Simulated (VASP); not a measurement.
# BeS: RPA energy

BeS, F-43m (no. 216), 2 atoms in the cell. PBE, RPA; PAW potentials S_GW, Be_GW (PBE set).

Procedure: all-in-one.

## Input

INCAR.step1:
```
SYSTEM = BeS
ISMEAR   = 0              ! smearing method
SIGMA    = 0.05           ! smearing width, eV
EDIFF    = 1E-8           ! SCF threshold, eV
PREC     = Accurate       ! precision mode
LASPH    = .True.         ! aspherical terms in the spheres
LREAL    = .False.        ! projectors in reciprocal space
LCHARG   = .False.        ! write CHGCAR
ENCUT    = 300            ! plane-wave cutoff, eV
GGA      = PE             ! functional
LWAVE    = .True.         ! write WAVECAR
ALGO     = Normal         ! electronic algorithm
```

INCAR.step2, as INCAR.step1 but for:
```
- LWAVE = .True.
- ALGO = Normal
+ ALGO = G0W0R
+ NOMEGA = 12
+ LOPTICS = .True.
+ LWAVE = .False.
+ LFOCKSTD = .True.
+ MAXMEM = 3000
+ LSINGLES = .True.
+ NATURALO = 2
```

KPOINTS:
```
k-points
0
Gamma
  3 3 3
```

POSCAR:
```
BeS
1.0
    0.0000000000      2.4250000000      2.4250000000
    2.4250000000      0.0000000000      2.4250000000
    2.4250000000      2.4250000000      0.0000000000
S Be
1 1
Direct
    0.7500000000      0.7500000000      0.7500000000
    0.0000000000      0.0000000000      0.0000000000
```

Commands (each step's output is kept before the next begins):
```
cat potpaw_PBE.64/S_GW/POTCAR potpaw_PBE.64/Be_GW/POTCAR > POTCAR
cp INCAR.step1 INCAR
mpirun -np 4 vasp_std > vasp.out
cp INCAR.step2 INCAR
mpirun -np 4 vasp_std > vasp.out
```

## Result

- RPA correlation energy, extrapolated (eV): -12.321
- Correlation energy at the largest cutoff (eV): -11.571
- Total energy with exact exchange and no correlation (eV): -15.813
- Total energy in the RPA (eV): -28.134
- Singles (eV): -0.219
- Renormalised singles (eV): -0.219
- GW singles (eV): -0.212

Correlation energy against the response cutoff (eV per cell); the program extrapolates from these:

| ENCUTGW (eV) | Correlation energy |
|---|---|
| 200 | -11.57 |
| 190.5 | -11.51 |
| 181.4 | -11.45 |
| 172.8 | -11.39 |
| 164.5 | -11.31 |
| 156.7 | -11.24 |
| 149.2 | -11.16 |
| 142.1 | -11.07 |

The starting orbitals have a gap of 3.80 eV on the mesh.

Limits: The cell's absolute correlation energy isn't converged; only differences at like settings carry meaning.

VASP 6.6.1 took 40 s on 4 cores (Intel Xeon 6975P-C (Granite Rapids)), a shared host.
